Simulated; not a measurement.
Computed with an electronic-structure code, DFT PBE, scalar-relativistic, plane waves, PAW. All cells share a 420 eV cutoff and Γ-centred k meshes spaced about 0.3 Å⁻¹ or finer (0.25 for metals, 2π included). No spin polarisation.

All energies are static (0 K, no zero-point motion).

Two forms of NbH2 were relaxed alike.

1. Space group P4_2/mnm (No. 136), tetragonal, a = 4.067 Å, c = 3.193 Å. Around Nb lie 6 H at 1.88 Å; H is surrounded by 3 Nb at 1.88 Å and 1 H at 1.99 Å.

2. Space group P6_3/mmc (No. 194), hexagonal, a = 3.252 Å, c = 4.950 Å. Nb is surrounded by 3 H at 1.88 Å, 6 H at 2.25 Å and 2 H at 2.48 Å; H on a site of symmetry -3m is surrounded by 6 H at 2.25 Å, 6 Nb at 2.25 Å and 2 H at 2.48 Å; H on a site of symmetry -6m2 is surrounded by 3 Nb at 1.88 Å, 6 H at 2.25 Å and 2 Nb at 2.48 Å.

Question: Which would you expect to be lower, and how large is the difference?

Answer: Cell 2 is lower, by 41 meV/atom. Cell 1 has the rutile type, space group P4_2/mnm (No. 136), 8.8 Å³/atom and no gap on its mesh; cell 2 has space group P6_3/mmc (No. 194), 7.6 Å³/atom and no gap. Counting H atoms around Nb (those within 1.25 times the shortest such distance or 1.15 times the sum of covalent radii, 1.27 where that leaves under three; a plus sign parts nearer from farther groups), cell 1 has Nb 6 and cell 2 has Nb 3+6. The denser one is the lower, and pressure would at first widen the difference. Both come from trial cells of a structure search, whose lowest cell (fluorite type, Fm-3m, 7.9 Å³/atom) lies 209 meV/atom below the lower of the two. The part of the Crystallography Open Database at hand lists NbH2 in space group No. 225, which no cell shown has.

With hydrogen, zero-point motion can shift such differences by 10 meV/atom or more. Trial moments fell under 0.15 μB along the way in P4_2/mnm and P6_3/mmc; another start might hold them. Cells relaxed within their symmetry can be saddle points. Some types were kept out of the candidates beforehand, so the set may lack a known form.

Wall time of the runs, where recorded: PBE single point (2 runs, 6 atoms), 3.4 to 4.7 s each; PBE cell relaxation (3 runs, 3 to 6 atoms), 6 to 22 s each. They ran on one thread of AMD EPYC 7R43 (Zen 3). Launch command: `dft run input.yaml --threads 1 --pin off --max-ram 2560MiB --backend cpu --events-out ev --progress --plain --runs-dir out`. This isn't a like-for-like benchmark. The hosts were shared, and the program was a development build.
